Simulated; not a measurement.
**Is this CaGe2S4 structure a true minimum?**

It was reached by relaxing an invented guess, and it needn't be the stable form of this composition.

The calculation used an electronic-structure code, DFT PBE+D3(BJ), scalar-relativistic, plane waves, PAW. Settings: cutoff 420 eV, Γ-centred mesh 12×12×4 on the computed 7-atom cell, Gaussian smearing of 0.10 eV; no spin polarisation.

The cell below (7 atoms, space group P3m1 (No. 156)) is relaxed within its symmetry.

```
Ca Ge S
1.0
     3.65281    0.00000    0.00000
    -1.82640    3.16342    0.00000
     0.00000    0.00000   12.19376
Ca Ge S
1 2 4
Direct
  0.33333 0.66667 0.37421
  0.00000 0.00000 0.09035
  0.33333 0.66667 0.65441
  0.33333 0.66667 0.98549
  0.66667 0.33333 0.23073
  0.00000 0.00000 0.52036
  0.66667 0.33333 0.75660
```

For the test it was strained at random (σ = 1.5 % a component), the atoms were moved at random (σ = 0.05 Å), and all was relaxed again on a coarse 6×6×2 mesh (in the run’s order of axes) with 0.20 eV smearing, with no symmetry imposed.

Q: Does it come back?

A: It returns, within 1 meV/atom of the unmoved cell on that mesh and with the same symmetry when read at 0.1 Å. No instability shows in this cell; modes of other wave vectors, which need another repeat, aren't tested.

Wall times with 7 atoms in the input, where recorded: PBE+D3(BJ) single point, 6.9 s; PBE+D3(BJ) cell relaxation (2 runs), 2.9 to 3.6 min each. They ran on one thread of Arm Neoverse V2. This isn't a like-for-like benchmark. The hosts were shared, so the times are rough. The program was a development build.
